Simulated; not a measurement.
# Relaxing calcium (bcc)

These are results of an electronic-structure code, DFT, revPBE, plane waves (420 eV) with PAW, scalar-relativistic, not measurements. (PAW data from PBE, frozen cores regenerated.)

k-point mesh 10×10×10, Fermi-Dirac smearing 0.1 eV, no spin polarisation. Cell and atoms relax.

Starting structure:

```yaml
crystal:
  lattice:
    - [-2.2177580097, 2.2177580097, 2.2177580097]
    - [2.2177580097, -2.2177580097, 2.2177580097]
    - [2.2177580097, 2.2177580097, -2.2177580097]
  atoms:
    - { symbol: Ca, position: [0.0, 0.0, 0.0] }
hamiltonian:
  xc: revpbe
  pseudopotentials:
    kind: paw
    paw:
      Ca: "pseudopotentials/Ca.paw"
basis:
  ecutwfc: 420
  fft_grid_basis: typed
kpoints:
  mp_grid: { grid: [10, 10, 10], shift: [0, 0, 0] }
magnetization:
  spin_polarized: false
scf:
  occupations: { method: fermi_dirac, width: 0.1 }
relax:
  max_steps: 60
  f_tol: 0.01
  cell: {}
```

Problem. What cell does the relaxation end in?

Solution. Im-3m with a = 4.447 Å; 43.96 Å³ per atom against 43.63 at the start (0.8 %).

Problem. How much energy does the relaxation gain?

Solution. 0.1 meV per atom.

Timing: the revPBE relaxation behind this took 2.2 s (wall time) on 2 threads of Arm Neoverse V1. The host was shared with other jobs. The program was a development build.
